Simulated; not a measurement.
Space group P-4m2 (No. 115). a = 3.462 Å, b = 3.462 Å, c = 11.317 Å, α = 90.00°, β = 90.00°, γ = 90.00°
| atom | site | symmetry | x | y | z |
| --- | --- | --- | --- | --- | --- |
| Be | 2g | 2mm. | 0.5000 | 0.0000 | 0.6427 |
| Be | 1d | -4m2 | 0.0000 | 0.0000 | 0.5000 |
| Be | 1c | -4m2 | 0.5000 | 0.5000 | 0.5000 |
| Be | 2g | 2mm. | 0.5000 | 0.0000 | 0.1190 |
| Se | 2f | 2mm. | 0.5000 | 0.5000 | 0.7611 |
| Se | 1a | -4m2 | 0.0000 | 0.0000 | 0.0000 |

Equation of state of this Be2Se structure (not necessarily the ground state), with shape and atoms relaxed at each volume where symmetry leaves them free. It has no gap at any of these volumes. All numbers below come from DFT PBE, scalar-relativistic, plane waves, PAW.

Plane waves to 420 eV, a k mesh through Γ of 10×10×4 on the computed 9-atom cell and Gaussian smearing (0.10 eV); no spin polarisation.

```csv
V (Å³/atom),E − E(largest V) (meV/atom),P (GPa)
13.264,30.24,11.55
13.716,2.93,8.04
14.168,-15.27,4.99
14.621,-25.53,2.35
15.073,-28.79,0.02
15.525,-25.95,-1.98
15.977,-17.81,-3.71
16.580,0.00,-5.65
```

Task: Fit a third-order Birch–Murnaghan equation, E = E0 + (9V0B0/16)·[(x − 1)³B0' + (x − 1)²(6 − 4x)] with x = (V0/V)^(2/3), to E(V).

Result: V0 = 15.08 Å³/atom, B0 = 71 GPa, B0' = 3.5.

The cell was found from a proposed guess, not taken from experiment.

Run times: of two of the runs behind this (PBE cell relaxation; inputs of 9 atoms), the shorter took 37 s of wall time and the longer 1.8 min, on one thread of Arm Neoverse V2. Launch command: `dft run input.yaml --threads 1 --pin off --max-ram 2560MiB --backend cpu --events-out ev --progress --plain --runs-dir out`. The hosts were shared with other jobs. The program was a development build.
